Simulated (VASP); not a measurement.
Set up this calculation in VASP 6.6.1, as the native input.

```
Task                   : single point
Functional             : PBE
Potentials or basis    : VASP PAW PBE potentials, release 64 (Cu, O)
Cutoff                 : 520 eV
k mesh                 : 6 × 6 × 6
Occupations            : gaussian, width 0.1 eV
Spin                   : collinear spin, typed start
Starting moments       : [1.0, 1.0, 0.0] μB
Dipole correction      : no
Further INCAR settings : ALGO = Fast; EDIFF = 1e-06; NBANDS = 25
```

The structure of Cu2O lies in POSCAR:

```
Cu2O
1.0
    0.0000000000      2.5820637863      2.5820637863
    2.5820637863      0.0000000000      2.5820637863
    2.5820637863      2.5820637863      0.0000000000
Cu O
2 1
Direct
    0.2500000000      0.2500000000      0.2500000000
    0.7500000000      0.7500000000      0.7500000000
    0.0000000000      0.0000000000      0.0000000000
```

The cell was built by a generator and needn't be a form met in nature.

The cell isn't the ideal one: species swapped into the TiF2 type (Fm-3m, No. 225).

One way to write it, as run:

INCAR

```
SYSTEM = Cu2O
ALGO     = Fast           ! electronic algorithm
EDIFF    = 1E-6           ! SCF threshold, eV
ENCUT    = 520            ! plane-wave cutoff, eV
GGA      = PE             ! functional
ISIF     = 2              ! what is computed and relaxed
ISMEAR   = 0              ! smearing method
ISPIN    = 2              ! spin polarisation
LASPH    = .TRUE.         ! aspherical terms in the spheres
LCHARG   = .FALSE.        ! write CHGCAR
LMAXMIX  = 4              ! l up to which the mixer works
LORBIT   = 11             ! projections on sites
LREAL    = .FALSE.        ! projectors in reciprocal space
LWAVE    = .FALSE.        ! write WAVECAR
MAGMOM   = 1 1 0          ! initial moments
NBANDS   = 25             ! bands
NELM     = 150            ! most SCF steps
PREC     = Accurate       ! precision mode
SIGMA    = 0.1            ! smearing width, eV
```

KPOINTS

```
k-points
0
G
  6 6 6
  0 0 0
```

Potentials or basis: VASP PAW PBE potentials, release 64 (Cu, O).

Launch:

```sh
$ cat potpaw_PBE.64/Cu/POTCAR potpaw_PBE.64/O/POTCAR > POTCAR
$ mpirun -np 1 vasp_std > vasp.out
```

Results of the run:

The pressure is 0.2 GPa and the band gap on the k mesh is none (metal or under the smearing width). The net moment is 0.00 μB per cell and the valence electrons inside the program's atomic spheres are Cu 9.88; O 4.86.

Caveat: semilocal functionals often make such compounds metallic where correlation or magnetic order opens a gap, which also shifts bond lengths.

Wall time 31 s on 1 thread of Intel(R) Xeon(R) Platinum 8488C (Sapphire Rapids), with other jobs on the host, peak memory 0.17 GiB.
